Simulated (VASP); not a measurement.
# AlIn3As4 (Amm2) in VASP: a series of runs

Runs on AlIn3As4. Level: PBEsol. Tasks: relaxation of cell and atoms.

All numbers are computed with VASP 6.6.1; they aren't measurements. Logs are shortened: lines on timing, memory, paths and dates and some standing lists are left out, and cuts for length are marked.

## 1. The crystal as given

The structure is orthorhombic, space group Amm2 (No. 38). The conventional cell has a = 4.202 Å, b = 8.404 Å, c = 11.884 Å, α = 90.00°, β = 90.00°, γ = 90.00°. Around Al (site symmetry mm2) lie 4 As at 2.57 Å. In (site symmetry m) has 4 As at 2.57 Å as nearest neighbours. In (site symmetry mm2) is surrounded by 4 As at 2.57 Å. As (site symmetry mm2) has 2 Al at 2.57 Å and 2 In at 2.57 Å as nearest neighbours. As (site symmetry m) is surrounded by 1 Al at 2.57 Å and 3 In at 2.57 Å. As (site symmetry mm2) is surrounded by 4 In at 2.57 Å.

The cell was built by a generator and needn't be a form met in nature.

## 2. Relaxation of cell and atoms, PBEsol

INCAR

```
SYSTEM = AlIn3As4
PREC = Accurate ; ENCUT = 600
EDIFF = 1E-6 ; ISMEAR = 0
SIGMA = 0.03 ; LREAL = .False.
LASPH = .True. ; NELM = 80
ALGO = Normal ; ISIF = 3
LWAVE = .False. ; LCHARG = .False.
GGA = PS ; IBRION = 2
NSW = 90 ; EDIFFG = -0.01
KPAR = 4
```

KPOINTS

```
regular mesh
0
Gamma
  6 6 6
  0 0 0
```

POSCAR

```
AlIn3As4
1.0
   -5.9422000000      0.0000000000      5.9422000000
   -5.9422000000     -5.9422000000      0.0000000000
    0.0000000000     -5.9422000000      5.9422000000
Al In As
2 6 8
Direct
    0.0000000000      0.5000000000      0.0000000000
    0.0000000000      0.0000000000      0.0000000000
    0.0000000000      0.5000000000      0.5000000000
    0.0000000000      0.0000000000      0.5000000000
    0.5000000000      0.5000000000      0.0000000000
    0.5000000000      0.0000000000      0.0000000000
    0.5000000000      0.5000000000      0.5000000000
    0.5000000000      0.0000000000      0.5000000000
    0.1250000000      0.1250000000      0.1250000000
    0.1250000000      0.6250000000      0.1250000000
    0.1250000000      0.1250000000      0.6250000000
    0.1250000000      0.6250000000      0.6250000000
    0.6250000000      0.1250000000      0.1250000000
    0.6250000000      0.6250000000      0.1250000000
    0.6250000000      0.1250000000      0.6250000000
    0.6250000000      0.6250000000      0.6250000000
```

Potentials or basis: VASP PAW PBE potentials, release 64 (Al, In_d, As).

Launch:

```
$ cat potpaw_PBE.64/Al/POTCAR potpaw_PBE.64/In_d/POTCAR potpaw_PBE.64/As/POTCAR > POTCAR
$ mpirun -np 4 vasp_std > vasp.out
```

OUTCAR:

```text
SYSTEM = AlIn3As4
   PREC = Accurate
   ENCUT = 600
   EDIFF = 1E-6
   ISMEAR = 0
   LREAL = .False.
   LASPH = .True.
   NELM = 80
   ISIF = 3
   GGA = PS
   IBRION = 2
   NSW = 90
   EDIFFG = -0.01

 ion  position               nearest neighbor table
   1  0.000  0.500  0.000-   9 2.57  10 2.57  12 2.57  14 2.57
   2  0.000  0.000  0.000-   9 2.57  10 2.57  11 2.57  13 2.57
   3  0.000  0.500  0.500-  10 2.57  11 2.57  12 2.57  16 2.57
   4  0.000  0.000  0.500-   9 2.57  11 2.57  12 2.57  15 2.57
   5  0.500  0.500  0.000-  10 2.57  13 2.57  14 2.57  16 2.57
   6  0.500  0.000  0.000-   9 2.57  13 2.57  14 2.57  15 2.57
[... 8 lines left out ...]
  15  0.625  0.125  0.625-   4 2.57   6 2.57   7 2.57   8 2.57
  16  0.625  0.625  0.625-   3 2.57   5 2.57   7 2.57   8 2.57

  LATTYP: Found a face centered cubic cell.
 ALAT       =    11.8844000000

  Lattice vectors:

 A1 = (  -5.9422000000,   0.0000000000,   5.9422000000)
 A2 = (  -5.9422000000,  -5.9422000000,   0.0000000000)
 A3 = (   0.0000000000,  -5.9422000000,   5.9422000000)

Analysis of symmetry for initial positions (statically):
=====================================================================
 Subroutine PRICEL returns following result:

  LATTYP: Found a base centered orthorhombic cell.
 ALAT       =     8.4035398303
 B/A-ratio  =     1.4142135624
 C/A-ratio  =     0.5000000000

  Lattice vectors:

 A1 = (   2.9711000000,  -2.9711000000,  -5.9422000000)
 A2 = (   2.9711000000,  -2.9711000000,   5.9422000000)
 A3 = (  -2.9711000000,  -2.9711000000,   0.0000000000)

   2 primitive cells build up your supercell.

 Routine SETGRP: Setting up the symmetry group for a
 face centered cubic supercell.

 Subroutine GETGRP returns: Found  4 space group operations
 (whereof  4 operations were pure point group operations)
 out of a pool of 48 trial point group operations.

The static configuration has the point symmetry C_2v.

Analysis of symmetry for dynamics (positions and initial velocities):
=====================================================================
 Subroutine PRICEL returns following result:

  LATTYP: Found a base centered orthorhombic cell.
 ALAT       =     8.4035398303
 B/A-ratio  =     1.4142135624
 C/A-ratio  =     0.5000000000

  Lattice vectors:

 A1 = (   2.9711000000,  -2.9711000000,  -5.9422000000)
 A2 = (   2.9711000000,  -2.9711000000,   5.9422000000)
 A3 = (  -2.9711000000,  -2.9711000000,   0.0000000000)

   2 primitive cells build up your supercell.

 Routine SETGRP: Setting up the symmetry group for a
 face centered cubic supercell.

 Subroutine GETGRP returns: Found  4 space group operations
 (whereof  4 operations were pure point group operations)
 out of a pool of 48 trial point group operations.

The dynamic configuration has the point symmetry C_2v.

 Subroutine INISYM returns: Found  4 space group operations
 (whereof  4 operations are pure point group operations),
 and found     2 'primitive' translations

----------------------------------------------------------------------------------------

                                     Primitive cell

  volume of cell :     209.8175

  direct lattice vectors                    reciprocal lattice vectors
     2.971100000 -2.971100000 -5.942200000     0.084143920 -0.084143920 -0.084143920
     2.971100000 -2.971100000  5.942200000     0.084143920 -0.084143920  0.084143920
    -2.971100000 -2.971100000  0.000000000    -0.168287840 -0.168287840  0.000000000

  length of vectors
     7.277678975  7.277678975  4.201769915     0.145741544  0.145741544  0.237994945

  position of ions in fractional coordinates (direct lattice)
     0.000000000  0.000000000  0.000000000
     0.000000000  0.500000000  0.500000000
     0.500000000  0.000000000  0.500000000
     0.500000000  0.500000000  0.000000000
     0.875000000  0.125000000  0.500000000
     0.875000000  0.625000000  0.000000000
     0.375000000  0.125000000  0.000000000
     0.375000000  0.625000000  0.500000000

  ion indices of the primitive-cell ions
   primitive index   ion index
                 1           1
                 2           3
                 3           5
                 4           7
                 5          10
                 6          12
                 7          14
                 8          16

----------------------------------------------------------------------------------------

 KPOINTS: regular mesh

Automatic generation of k-mesh.
 Grid dimensions read from file:
 generate k-points for:    6    6    6

 Generating k-lattice:

  Cartesian coordinates                     Fractional coordinates (reciprocal lattice)
    -0.014023987  0.014023987  0.014023987     0.166666667  0.000000000  0.000000000
    -0.014023987 -0.014023987 -0.014023987     0.000000000  0.166666667  0.000000000
     0.014023987 -0.014023987  0.014023987     0.000000000  0.000000000  0.166666667

  Length of vectors
     0.024290257  0.024290257  0.024290257

  Shift w.r.t. Gamma in fractional coordinates (k-lattice)
     0.000000000  0.000000000  0.000000000

 Subroutine IBZKPT returns following result:
 ===========================================

 Found     46 irreducible k-points:

 Following reciprocal coordinates:
            Coordinates               Weight
  0.000000  0.000000  0.000000      1.000000
  0.166667  0.000000  0.000000      4.000000
  0.000000  0.166667  0.000000      4.000000
  0.333333  0.000000  0.000000      4.000000
  0.000000  0.333333  0.000000      4.000000
  0.500000  0.000000  0.000000      2.000000
[... 16 lines left out ...]
  0.166667  0.000000 -0.166667      2.000000
 -0.166667 -0.333333 -0.166667      2.000000
 [... further k-points ...]
   k-points           NKPTS =     46   k-points in BZ     NKDIM =     46   number of bands    NBANDS=     74
   number of dos      NEDOS =    301   number of ions     NIONS =     16
   total plane-waves  NPLWV = 343000
   dimension x,y,z NGX =    70 NGY =   70 NGZ =   70
   dimension x,y,z NGXF=   140 NGYF=  140 NGZF=  140
   ions per type =               2   6   8
   NGX,Y,Z   is equivalent  to a cutoff of  13.85, 13.85, 13.85 a.u.
   NGXF,Y,Z  is equivalent  to a cutoff of  27.70, 27.70, 27.70 a.u.
 SYSTEM =  AlIn3As4
   PREC   = accura    normal or accurate (medium, high low for compatibility)
   ISTART =      0    job   : 0-new  1-cont  2-samecut
   ICHARG =      2    charge: 1-file 2-atom 10-const
   ISPIN  =      1    spin polarized calculation?
   LNONCOLLINEAR =      F non collinear calculations
   LSORBIT =      F    spin-orbit coupling
   LASPH  =      T    aspherical Exc in radial PAW
   ENCUT  =  600.0 eV  44.10 Ry    6.64 a.u.  16.78 16.78 16.78*2*pi/ulx,y,z
   NELM   =     80;   NELMIN=  2; NELMDL= -5     # of ELM steps
   EDIFF  = 0.1E-05   stopping-criterion for ELM
   LREAL  =      F    real-space projection
   EDIFFG = -.1E-01   stopping-criterion for IOM
   NSW    =     90    number of steps for IOM
   IBRION =      2    ionic relax: 0-MD 1-quasi-New 2-CG
   NFREE  =      1    steps in history (QN), initial steepest desc. (CG)
   ISIF   =      3    stress and relaxation
   ISYM   =      2    0-nonsym 1-usesym 2-fastsym
   POTIM  = 0.5000    time-step for ionic-motion
   TEBEG  =    0.0;   TEEND  =   0.0 temperature during run
   PSTRESS=    0.0 pullay stress
   NELECT =     124.0000    total number of electrons
   NUPDOWN=      -1.0000    fix difference up-down
   EMIN   =  10.00;   EMAX   =-10.00  energy-range for DOS
   EFERMI =   0.00;   METHOD = LEGACY
   ISMEAR =     0;   SIGMA  =   0.03  broadening in eV -4-tet -1-fermi 0-gaus
   EFERMI_NEDOS =   21; number of points for ismear=-14 and -15
   IALGO  =     38    algorithm
   IMIX   =      4    mixing-type and parameters
     AMIX     =   0.40;   BMIX     =  1.00
     AMIX_MAG =   1.60;   BMIX_MAG =  1.00
  volume/ion in A,a.u.               =      26.23       176.99
  Fermi-wavevector in a.u.,A,eV,Ry     =   1.090414  2.060584 16.177367  1.189003
  Thomas-Fermi vector in A             =   2.226638
   LORBIT       =      0    0 simple, 1 ext, 2 COOP (PROOUT), +10 PAW based schemes
   GGA     = PS    functional components
   LHFCALC =     F    Hartree Fock is set to
   AEXX    =    0.0000 exact exchange contribution
   IVDW    =     0    specifies the selected vdW correction
   LEPSILON=     F    determine dielectric tensor
   LRPA    =     F    only Hartree local field effects (RPA)
 conjugate gradient relaxation of ions
 non-spin polarized calculation
 Gauss-broadening in eV      SIGMA  =   0.03
  energy-cutoff  :      600.00
  volume of cell :      419.64
 maximum number of plane-waves:     14067
 NGX is ok and might be reduce to    70
   NGX = 33   NGY = 33   NGZ = 33

--------------------------------------- Ionic step        1  -------------------------------------------

 number of electron     124.0000001 magnetization

 Free energy of the ion-electron system (eV)
  ---------------------------------------------------
  ext. energy  EPLUGINS =         0.00000000
  ---------------------------------------------------
  free energy    TOTEN  =       -70.42079993 eV

  energy without entropy =      -70.42079993  energy(sigma->0) =      -70.42079993

 E-fermi :   4.4651     XC(G=0):  -9.2986

 val. band max:        4.3668899234   @ k =   0.0000   0.0000   0.0000
 cond. band min:       4.5630902819   @ k =   0.0000   0.0000   0.0000
 fundamental gap:      0.1962003585
 Fermi energy:         4.4651170611

 k-point     1 :       0.0000    0.0000    0.0000
  band No.  band energies     occupation
      1     -10.1744      2.00000
      2     -10.1681      2.00000
      3     -10.1347      2.00000
      4     -10.0977      2.00000
      5     -10.0831      2.00000
      6     -10.0739      2.00000
[... 1982 lines left out ...]
  FREE ENERGIE OF THE ION-ELECTRON SYSTEM (eV)
  ---------------------------------------------------
  free  energy   TOTEN  =       -70.7335260429 eV

  energy  without entropy=      -70.7333738436  energy(sigma->0) =      -70.73344994

[... ionic steps 4 to 7 ...]

--------------------------------------- Ionic step        8  -------------------------------------------

 number of electron     123.9999989 magnetization

------------------------ aborting loop because EDIFF is reached ----------------------------------------

  FORCE on cell =-STRESS in cart. coord.  units (eV):
  Direction    XX          YY          ZZ          XY          YZ          ZX
  --------------------------------------------------------------------------------------
  -------------------------------------------------------------------------------------
  Total        0.0088529      0.0088529      0.0027387     -0.1411335      0.0000000      0.0000000
  in kB        0.0330797      0.0330797      0.0102335     -0.5273593      0.0000000      0.0000000
  external PRESSURE =       0.0254643 kB  Pullay stress =       0.0000000 kB
[... 85 lines left out ...]
  energy  without entropy=      -70.8527301394  energy(sigma->0) =      -70.85276086

--------------------------------------- Ionic step       10  -------------------------------------------

 number of electron     123.9999989 magnetization

 Free energy of the ion-electron system (eV)
  ---------------------------------------------------
  ext. energy  EPLUGINS =         0.00000000
  ---------------------------------------------------
  free energy    TOTEN  =       -70.85282818 eV

  energy without entropy =      -70.85276654  energy(sigma->0) =      -70.85279736

 E-fermi :   4.1991     XC(G=0):  -9.2097

 val. band max:        4.1701242361   @ k =   0.0000   0.0000   0.0000
 cond. band min:       4.2280813184   @ k =   0.0000   0.0000   0.0000
 fundamental gap:      0.0579570824
 Fermi energy:         4.1991027976

 k-point     1 :       0.0000    0.0000    0.0000
  band No.  band energies     occupation
      1     -10.2760      2.00000
      2     -10.2718      2.00000
      3     -10.2241      2.00000
      4     -10.2043      2.00000
      5     -10.1732      2.00000
      6     -10.1607      2.00000
[... 1882 lines left out ...]
  FREE ENERGIE OF THE ION-ELECTRON SYSTEM (eV)
  ---------------------------------------------------
  free  energy   TOTEN  =       -70.8528281848 eV

  energy  without entropy=      -70.8527665393  energy(sigma->0) =      -70.85279736

 reached required accuracy - stopping structural energy minimisation
```

It took 57 min on 4 MPI ranks of Intel Xeon 6975P-C (Granite Rapids), shared host; peak memory 1.7 GiB.

What came out:

- Free energy: -70.8528 eV
- Relaxed volume: 26.80 Å³/atom
- Relaxed cell: a = 8.464 Å, b = 8.463 Å, c = 8.464 Å, α = 60.01°, β = 59.99°, γ = 60.01°
- Space group after relaxing (to 0.05 Å): Amm2 (No. 38)
- Energy gained by relaxing: 27.0 meV/atom
- Ionic steps: 10
- Pressure after relaxing: 0.0 GPa
- Largest force after relaxing: 0.004 eV/Å
- Band gap on the k mesh: 0.06 eV

Forces on the atoms (eV/Å):
```
Al   0.000  0.000  0.001
Al   0.000  0.000  0.001
In   0.000  0.000 -0.001
In   0.000  0.000 -0.001
In   0.000  0.000 -0.001
In   0.000  0.000 -0.001
In   0.000  0.000  0.000
In   0.000  0.000  0.000
As   0.000  0.000  0.003
As   0.000  0.000  0.003
As   0.002 -0.002 -0.003
As   0.002 -0.002 -0.003
As  -0.002  0.002 -0.003
As  -0.002  0.002 -0.003
As   0.000  0.000  0.003
As   0.000  0.000  0.003
```

Step by step:
```
step  energy change (eV)  largest force (eV/Å)  pressure (GPa)  volume (Å³)
   1              0.0000                1.2553            1.82       419.64
   2             -0.3105                0.5224           -1.05       438.04
   3             -0.3127                0.4650           -1.26       439.69
   4             -0.4217                0.1144           -0.29       431.30
   5             -0.4276                0.1213            0.02       428.90
   6             -0.4311                0.0526            0.00       428.88
   7             -0.4317                0.0386           -0.01       428.87
   8             -0.4320                0.0152            0.00       428.78
   9             -0.4320                0.0109            0.00       428.80
  10             -0.4320                0.0038            0.01       428.76
```

Final structure:
```
Al In As
1.0
    -5.98441    0.00022    5.98613
    -5.98419   -5.98419    0.00000
     0.00022   -5.98441    5.98613
Al In As
2 6 8
Direct
  0.00029 0.49971 0.00029
  0.00029 0.99971 0.00029
  0.00147 0.49988 0.49878
  0.00147 0.99988 0.49878
  0.49878 0.49988 0.00147
  0.49878 0.99988 0.00147
  0.49916 0.50084 0.49916
  0.49916 0.00084 0.49916
  0.11500 0.13500 0.11500
  0.11500 0.63500 0.11500
  0.11981 0.11985 0.64050
  0.11981 0.61985 0.64050
  0.64050 0.11985 0.11981
  0.64050 0.61985 0.11981
  0.62500 0.12500 0.62500
  0.62500 0.62500 0.62500
```

Caveat: the PAW data sets were made with another functional, which shifts forces and pressure a little; spin-orbit coupling is left out, which moves the levels of the heavy elements. A hybrid or GW would open this gap; PBEsol tends to underestimate it.

## 3. Relaxation of cell and atoms, PBEsol

This run uses another cell than the first one, of 26.80 Å³/atom, 1.022 times its volume.

INCAR

```
SYSTEM = AlIn3As4
PREC = Accurate ; ENCUT = 600
EDIFF = 1E-7 ; ISMEAR = 0
SIGMA = 0.03 ; LREAL = .False.
LASPH = .True. ; NELM = 80
ALGO = Normal ; ISIF = 3
LWAVE = .False. ; LCHARG = .False.
GGA = PS ; IBRION = 2
NSW = 90 ; EDIFFG = -0.005
KPAR = 4
```

KPOINTS is that of step 2.

POSCAR

```
AlIn3As4                                
1.0
   -5.9844063227      0.0002174251      5.9861325039
   -5.9841888977     -5.9841888977      0.0000000000
    0.0002174251     -5.9844063227      5.9861325039
  Al              In              As            
     2     6     8
Direct
     0.0002936624154718    0.4997063375845283    0.0002936624154718
     0.0002936624154718    0.9997063375845282    0.0002936624154718
     0.0014652231448962    0.4998782877517255    0.4987782013516525
     0.0014652231448962    0.9998782877517256    0.4987782013516525
     0.4987782013516525    0.4998782877517255    0.0014652231448962
     0.4987782013516525    0.9998782877517256    0.0014652231448962
     0.4991619042385179    0.5008380957614823    0.4991619042385179
     0.4991619042385179    0.0008380957614822    0.4991619042385179
     0.1149958168444763    0.1350041831555237    0.1149958168444763
     0.1149958168444763    0.6350041831555238    0.1149958168444763
     0.1198115017744453    0.1198462972365553    0.6404959037524441
     0.1198115017744453    0.6198462972365552    0.6404959037524441
     0.6404959037524441    0.1198462972365553    0.1198115017744453
     0.6404959037524441    0.6198462972365552    0.1198115017744453
     0.6249977864780958    0.1250022135219042    0.6249977864780958
     0.6249977864780958    0.6250022135219042    0.6249977864780958
```

Potentials or basis: VASP PAW PBE potentials, release 64 (Al, In_d, As).

Launch:

```
$ cat potpaw_PBE.64/Al/POTCAR potpaw_PBE.64/In_d/POTCAR potpaw_PBE.64/As/POTCAR > POTCAR
$ mpirun -np 4 vasp_std > vasp.out
```

Wall time 9.8 min (4 MPI ranks of Intel Xeon 6975P-C (Granite Rapids), shared host); peak memory 1.6 GiB.

The run converged. Its results:

```
Free energy                  : -70.8536 eV
Pressure after relaxing      : 0.0 GPa
Largest force after relaxing : 0.004 eV/Å
Band gap on the k mesh       : 0.06 eV
```

Forces in eV/Å, atoms in the order of the input:
```
Al   0.000  0.000  0.001
Al   0.000  0.000  0.001
In   0.000  0.000 -0.001
In   0.000  0.000 -0.001
In   0.000  0.000 -0.001
In   0.000  0.000 -0.001
In   0.000  0.000  0.000
In   0.000  0.000  0.000
As   0.000  0.000  0.003
As   0.000  0.000  0.003
As   0.002 -0.002 -0.003
As   0.002 -0.002 -0.003
As  -0.002  0.002 -0.003
As  -0.002  0.002 -0.003
As   0.000  0.000  0.003
As   0.000  0.000  0.003
```

Final structure:
```
Al In As
1.0
    -5.98441    0.00022    5.98613
    -5.98419   -5.98419    0.00000
     0.00022   -5.98441    5.98613
Al In As
2 6 8
Direct
  0.00029 0.49971 0.00029
  0.00029 0.99971 0.00029
  0.00147 0.49988 0.49878
  0.00147 0.99988 0.49878
  0.49878 0.49988 0.00147
  0.49878 0.99988 0.00147
  0.49916 0.50084 0.49916
  0.49916 0.00084 0.49916
  0.11500 0.13500 0.11500
  0.11500 0.63500 0.11500
  0.11981 0.11985 0.64050
  0.11981 0.61985 0.64050
  0.64050 0.11985 0.11981
  0.64050 0.61985 0.11981
  0.62500 0.12500 0.62500
  0.62500 0.62500 0.62500
```

Levels at points of the mesh, in eV from the valence-band top:
```tsv
k point	band 59	band 60	band 61	band 62	band 63	band 64	band 65	band 66
(0.00, 0.00, 0.00)	-0.83	-0.10	-0.08	0.00	0.06	0.85	0.99	1.09
(0.50, 0.00, 0.00)	-0.82	-0.71	-0.43	-0.42	1.22	1.51	1.78	2.02
(0.00, 0.50, 0.00)	-0.58	-0.58	-0.58	-0.58	1.34	1.34	2.07	2.07
(0.50, 0.50, 0.00)	-1.09	-1.09	-0.92	-0.92	2.07	2.07	2.58	2.58
(0.50, 0.00, 0.50)	-1.22	-1.04	-0.92	-0.91	1.90	2.27	2.43	2.59
```

Caveat: the relaxation stopped at its first step, so nothing moved; the PAW data sets were made with another functional, which shifts forces and pressure a little; spin-orbit coupling is left out, which moves the levels of the heavy elements. As with any semilocal functional, this PBEsol gap is likely too small.
